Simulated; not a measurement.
## BaH₂: Coordination and ²H quadrupole coupling

Cell: a COD entry, ions relaxed with PBE at fixed cell.

Space group Pnma (No. 62); a = 6.7920, b = 4.1680, c = 7.8580 Å.

```csv
site,Wyckoff,site symmetry,x,y,z
Ba,4c,.m.,0.2606,0.2500,0.8882
H5,4c,.m.,0.0279,0.2500,0.1812
H9,4c,.m.,0.6459,0.2500,0.9282
```

One atom of each set is listed.

All values are calculated (DFT, PBE, plane waves and PAW (field gradients read without the response of the frozen cores, which leaves them typically 4 to 6 % off), scalar-relativistic, 420 eV cutoff, Γ-centred 4×7×4 k-points, Fermi–Dirac smearing 0.02 eV), not measured.

Q(²H) = 2.858 mb.

(1) Order the H environments from the weakest to the strongest quadrupole coupling.
A. H5: 5 Ba at 2.79–3.01 Å
B. H9: 4 Ba at 2.60–2.64 Å

Answers

(1) A (0.002 MHz, η = 0.38), B (0.004 MHz, η = 0.56).

Without spin–orbit coupling (the program notes it for Ba) the gradients can shift by some per cent, and by up to a factor of two, as the program warns.

Time and hardware: the run behind this (12 atoms in its input) took 41 s of wall time on one thread of Arm Neoverse N1. The host was shared with other jobs. The program was a development build.
